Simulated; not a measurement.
# Ni27HC18: the cost of one run

Computed with an electronic-structure code (DFT PBE+D3(BJ), scalar-relativistic, plane waves, PAW, and further levels as typed in the inputs, unless a step's input says otherwise).

### Step 1. The structure to begin with

Symmetry: P3m1, No. 156, trigonal system. Conventional cell: a = 7.476 Å, b = 7.476 Å, c = 23.189 Å, α = 90.00°, β = 90.00°, γ = 120.00°. Ni (site symmetry 3m) is surrounded by 9 Ni at 2.49 Å. Ni (site symmetry 1) is surrounded by 9 Ni at 2.49 Å. Ni (site symmetry m) has 12 Ni at 2.49 Å as nearest neighbours. Around Ni (site symmetry m) lie 1 C at 2.12 Å. Only part of the 18 independent sites is listed.

Structure file:

```xyz
46
Lattice="7.4755 0.0000 0.0000 3.7378 6.4740 0.0000 0.0000 0.0000 23.1892" Properties=species:S:1:pos:R:3 pbc="T T T"
Ni    1.2459    0.7193    8.5000
Ni    3.7378    0.7193    8.5000
Ni    6.2296    0.7193    8.5000
Ni    2.4918    2.8773    8.5000
Ni    4.9837    2.8773    8.5000
Ni    7.4755    2.8773    8.5000
Ni    3.7378    5.0353    8.5000
Ni    6.2296    5.0353    8.5000
Ni    8.7215    5.0353    8.5000
Ni    0.0000    1.4387   10.5346
Ni    2.4918    1.4387   10.5346
Ni    4.9837    1.4387   10.5346
Ni    1.2459    3.5967   10.5346
Ni    3.7378    3.5967   10.5346
Ni    6.2296    3.5967   10.5346
Ni    2.4918    5.7547   10.5346
Ni    4.9837    5.7547   10.5346
Ni    7.4755    5.7547   10.5346
Ni    0.0000    0.0000   12.5692
Ni    2.4918    0.0000   12.5692
Ni    4.9837    0.0000   12.5692
Ni    1.2459    2.1580   12.5692
Ni    3.7378    2.1580   12.5692
Ni    6.2296    2.1580   12.5692
Ni    2.4918    4.3160   12.5692
Ni    4.9837    4.3160   12.5692
Ni    7.4755    4.3160   12.5692
C     0.0000    0.0000   14.6892
C     1.2459    0.7193   14.6492
C     1.2459    2.1580   14.6892
C     2.4918    2.8773   14.6492
C     2.4918    4.3160   14.6892
C     3.7378    5.0353   14.6492
C     2.4918    0.0000   14.6892
C     3.7378    0.7193   14.6492
C     3.7378    2.1580   14.6892
C     4.9837    2.8773   15.0492
C     4.9837    4.3160   14.6892
C     6.2296    5.0353   14.6492
C     4.9837    0.0000   14.6892
C     6.2296    0.7193   14.6492
C     6.2296    2.1580   14.6892
C     7.4755    2.8773   14.6492
C     7.4755    4.3160   14.6892
C     8.7215    5.0353   14.6492
H     4.9837    2.8773   16.1692
```

### Step 2. Relaxing the atoms: Ni27HC18 slab

input.yaml reads:

```yaml
crystal:
  lattice:
    - [7.4755328907, 0.0, 0.0]
    - [3.7377664454, 6.4740013902, 0.0]
    - [0.0, 0.0, 23.1891646972]
  atoms:
    - { symbol: Ni, position: [0.1111111111, 0.1111111111, 0.3665505037], spin: 0.6 }
    - { symbol: Ni, position: [0.4444444444, 0.1111111111, 0.3665505037], spin: 0.6 }
    - { symbol: Ni, position: [0.7777777778, 0.1111111111, 0.3665505037], spin: 0.6 }
    - { symbol: Ni, position: [0.1111111111, 0.4444444444, 0.3665505037], spin: 0.6 }
    - { symbol: Ni, position: [0.4444444444, 0.4444444444, 0.3665505037], spin: 0.6 }
    - { symbol: Ni, position: [0.7777777778, 0.4444444444, 0.3665505037], spin: 0.6 }
    - { symbol: Ni, position: [0.1111111111, 0.7777777778, 0.3665505037], spin: 0.6 }
    - { symbol: Ni, position: [0.4444444444, 0.7777777778, 0.3665505037], spin: 0.6 }
    - { symbol: Ni, position: [0.7777777778, 0.7777777778, 0.3665505037], spin: 0.6 }
    - { symbol: Ni, position: [-0.1111111111, 0.2222222222, 0.454288996], spin: 0.6 }
    - { symbol: Ni, position: [0.2222222222, 0.2222222222, 0.454288996], spin: 0.6 }
    - { symbol: Ni, position: [0.5555555556, 0.2222222222, 0.454288996], spin: 0.6 }
    - { symbol: Ni, position: [-0.1111111111, 0.5555555556, 0.454288996], spin: 0.6 }
    - { symbol: Ni, position: [0.2222222222, 0.5555555556, 0.454288996], spin: 0.6 }
    - { symbol: Ni, position: [0.5555555556, 0.5555555556, 0.454288996], spin: 0.6 }
    - { symbol: Ni, position: [-0.1111111111, 0.8888888889, 0.454288996], spin: 0.6 }
    - { symbol: Ni, position: [0.2222222222, 0.8888888889, 0.454288996], spin: 0.6 }
    - { symbol: Ni, position: [0.5555555556, 0.8888888889, 0.454288996], spin: 0.6 }
    - { symbol: Ni, position: [0.0, 0.0, 0.5420274883], spin: 0.6 }
    - { symbol: Ni, position: [0.3333333333, 0.0, 0.5420274883], spin: 0.6 }
    - { symbol: Ni, position: [0.6666666667, 0.0, 0.5420274883], spin: 0.6 }
    - { symbol: Ni, position: [0.0, 0.3333333333, 0.5420274883], spin: 0.6 }
    - { symbol: Ni, position: [0.3333333333, 0.3333333333, 0.5420274883], spin: 0.6 }
    - { symbol: Ni, position: [0.6666666667, 0.3333333333, 0.5420274883], spin: 0.6 }
    - { symbol: Ni, position: [0.0, 0.6666666667, 0.5420274883], spin: 0.6 }
    - { symbol: Ni, position: [0.3333333333, 0.6666666667, 0.5420274883], spin: 0.6 }
    - { symbol: Ni, position: [0.6666666667, 0.6666666667, 0.5420274883], spin: 0.6 }
    - { symbol: C, position: [0.0, 0.0, 0.6334494963] }
    - { symbol: C, position: [0.1111111111, 0.1111111111, 0.6317245528] }
    - { symbol: C, position: [0.0, 0.3333333333, 0.6334494963] }
    - { symbol: C, position: [0.1111111111, 0.4444444444, 0.6317245528] }
    - { symbol: C, position: [0.0, 0.6666666667, 0.6334494963] }
    - { symbol: C, position: [0.1111111111, 0.7777777778, 0.6317245528] }
    - { symbol: C, position: [0.3333333333, 0.0, 0.6334494963] }
    - { symbol: C, position: [0.4444444444, 0.1111111111, 0.6317245528] }
    - { symbol: C, position: [0.3333333333, 0.3333333333, 0.6334494963] }
    - { symbol: C, position: [0.4444444444, 0.4444444444, 0.6489739882] }
    - { symbol: C, position: [0.3333333333, 0.6666666667, 0.6334494963] }
    - { symbol: C, position: [0.4444444444, 0.7777777778, 0.6317245528] }
    - { symbol: C, position: [0.6666666667, 0.0, 0.6334494963] }
    - { symbol: C, position: [0.7777777778, 0.1111111111, 0.6317245528] }
    - { symbol: C, position: [0.6666666667, 0.3333333333, 0.6334494963] }
    - { symbol: C, position: [0.7777777778, 0.4444444444, 0.6317245528] }
    - { symbol: C, position: [0.6666666667, 0.6666666667, 0.6334494963] }
    - { symbol: C, position: [0.7777777778, 0.7777777778, 0.6317245528] }
    - { symbol: H, position: [0.4444444444, 0.4444444444, 0.6972724075] }
magnetization:
  spin_polarized: true
scf:
  occupations: { method: gaussian, width: 0.1 }
output:
  forces: true
  populations: true
  write_density: true
  write_potential: true
  elf: true
  volumetric_format: npy
hamiltonian:
  xc: pbe
  dispersion: d3bj
kpoints:
  mp_grid: { grid: [4, 4, 1] }
efield:
  axis: 3
  dipole_correction: true
relax:
  f_tol: 0.02
  max_steps: 80
  constraints: [{ sites: [0, 1, 2, 3, 4, 5, 6, 7, 8] }]
```

Started as:

```
$ dft run input.yaml --threads 8 --pin off --max-ram 20480MiB --backend cpu --events-out ev --progress --plain --runs-dir out
```

**Question.** How long does this run take on 8 threads of Arm Neoverse V2, shared host, and how much memory does it need?

About 8.5 min, with a peak of 14 GiB.
